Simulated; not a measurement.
## CuS, settings compared

input.yaml:

```yaml
crystal:
  lattice:
    - [1.87045048, 3.2397128, 0.0]
    - [-1.87045048, 3.2397128, 0.0]
    - [0.0, 0.0, 6.10605971]
  atoms:
    - { symbol: Cu, position: [0.33333, 0.33334, 0.0] }
    - { symbol: Cu, position: [0.66666, 0.66667, 0.5] }
    - { symbol: S, position: [0.33333, 0.33334, 0.385] }
    - { symbol: S, position: [0.66666, 0.66667, 0.885] }
  symmetry: { tolerance: 0.0003 }
kpoints:
  mp_grid: { grid: [6, 6, 3], shift: [0, 0, 0] }
magnetization:
  spin_polarized: false
scf:
  occupations: { method: gaussian, width: 0.0124 }
hamiltonian:
  pseudopotentials: { kind: paw }
  xc: pbesol
basis:
  ecutwfc: 420
output:
  forces: true
  stress: true
  eigenvalues: true
```

Run with:

```bash
dft run input.yaml --threads 1 --pin off --max-ram 2560MiB --backend cpu --events-out ev --progress --plain --runs-dir out
```

Origin of the cell: a known structure type with other elements, at an estimated volume, so it need not be a known compound.

Output of this run (shortened):

```
Warning: the atoms were moved onto the symmetric positions of the space group found under crystal.symmetry.tolerance 3.0e-4 (fractional; no operation is sought that the atoms, as they stand i […]
Pseudopotentials: kind: paw
Pseudopotential: Cu, paw, valence charge 19, recommended cutoff 420 eV (normal), Cu.paw
Pseudopotential: S, paw, valence charge 6, recommended cutoff 420 eV (normal), S.paw
Functional definition: PBEsol
  exchange = pbesol_x
  correlation = pbesol_c
Crystal: 4 atoms, lattice volume = 74.002 Å³
Basis set: ecut = 420 eV, 1449 PW (Γ), exchange–correlation on 54×54×90 points (8 copies of the dense FFT grid, shifted against one another)
Bands: 30, of which v1, the nominal top of the filled ones, is band 25 counted from 1 (24 counted from 0)
Symmetry: 12 space group operations
Space group: P63mc (ITA 186), of the structure as read, at distance tolerance 1.3e-3 Å
k-points: 14 of 108 (time reversal used)
[… 5 lines left out …]
Initial density: superposition of atomic densities (neutral atoms: chi_scale 0, normalization atom), corrected by the library's trained network
Functional: x = pbesol(κ = 0.804, μ = 0.123457), c = pbesol(β = 0.046)
SCF iter   1: F=—  HF=-14947.922554 eV  Δρ=1.07e-2  dr2=5.14e-2
SCF iter   2: F=—  HF=-14947.921414 eV  Δρ=1.02e-2  dr2=3.61e-2  defer=14
SCF iter   3: F=—  HF=-14947.909519 eV  Δρ=1.48e-3  dr2=1.45e-3  defer=14
SCF iter   4: F=—  HF=-14947.909645 eV  Δρ=1.21e-3  dr2=8.17e-4  defer=14
SCF iter   5: F=—  HF=-14947.909565 eV  Δρ=6.30e-4  dr2=2.30e-4  defer=14
SCF iter   6: F=—  HF=-14947.909531 eV  Δρ=2.98e-4  dr2=4.80e-5  defer=14
SCF iter   7: F=—  HF=-14947.909503 eV  Δρ=8.39e-5  dr2=3.93e-6  defer=14
SCF iter   8: F=-14947.909503 eV  HF=-14947.909503 eV  Δρ=1.04e-5  dr2=5.29e-8
SCF 1 converged in 8 iterations: F = -14947.909503 eV  dr2 = 5.29e-8
SCF converged after 8 iterations
Free energy (F): -14947.909503 eV
Harris-Foulkes:  -14947.909503 eV  (|F-HF|=1.51e-8)
Internal energy: -14947.909011 eV  (E = F + TS)
E sigma→0 (E₀):  -14947.909257 eV
Entropy (-TS):   -0.000492 eV (-0.123 meV/atom)
Fermi energy:    7.285825 eV
--- Per-component energies (eV) ---
  E_band       = -1046.799482
  E_kinetic    = 806.835009
  E_local      = -11338.017966  (includes V_loc(G=0)·N_el)
  E_nonlocal   = 840.072174
  E_hartree    = 4975.539637
  E_xc         = -366.897126
  E_vxc        = -401.102105  (∫ρ·V_xc dr)
  E_paw        = -4419.447534  (= ΣΔE_a)
  E_vpaw       = -905.689885  (= ΣTr[D̂ρ^β])
  E_aug_tail   = 0.000464  (compensation charges beyond the density's cutoff)
  E_ewald      = -5446.529972
  E_core_change = 0.536303  (= ΣΔE_core)
  E_smearing   = -0.000492  (= −TS)
  Σ components = -14947.909503   (vs F -14947.909503, Δ=0.00e0)
--- Forces (eV/Å), atoms counted from 1 ---
  atom   1  Cu     0.000000    -0.000000     0.261378
  atom   2  Cu     0.000000    -0.000000     0.261378
  atom   3  S     -0.000000    -0.000000    -0.261385
  atom   4  S     -0.000000     0.000000    -0.261385
  max |Σ_I F_I| component: 1.50e-5 eV/Å
--- Stress (GPa, compression-positive) ---
       -6.859973       0.000000       0.000000
        0.000000      -6.859973      -0.000000
        0.000000      -0.000000      -6.635725
  P = ⅓ Tr σ = -6.7852 GPa (-67.852 kbar)
```

The same input was run again with these changes:

1. `scf.convergence.dr2_threshold` default → 0.0001
2. `magnetization` { spin_polarized: false } → { spin_polarized: true } (starts: random); typed moments: Cu1 -1, Cu2 -0.5, S3 -4, S4 -0.5
3. `scf.occupations.width` 0.0124 → default; `scf.occupations.method` gaussian → tetrahedron_uncorrected
4. `basis.ecutwfc` 420 → "520 ev"; `scf.max_iter` default → 80

| run | end | SCF iterations | P (GPa) | max force component (eV/Å) | gap on mesh (eV) | moment (μB) | ΔE(σ→0) (meV/atom) |
| --- | --- | --- | --- | --- | --- | --- | --- |
| base | converged | 8 | -6.79 | 0.261 | none | – | 0 |
| 1 | converged | 6 | -6.80 | 0.261 | none | – | 0.01 |
| 2 | converged | 24 | -6.78 | 0.261 | none | 0.02 | 0.00 |
| 3 | converged | 9 | -6.39 | 0.316 | none | – | 24.40 |
| 4 | input refused | 0 | – | – | – | – | – |

Energies are compared only where functional, datasets, charge and starting cell are the same.

Caveats of the base run: no moments, though an odd count or open d shells may carry them; the k mesh is coarse if the cell is a metal.

Run 1: the SCF threshold is loose for forces; the printed levels are not confirmed.
Run 2: a starting moment was lost.

The base run took 3.5 s on 1 thread of Arm Neoverse V1 (shared host), peak memory 0.3 GiB, from the program's own first density.
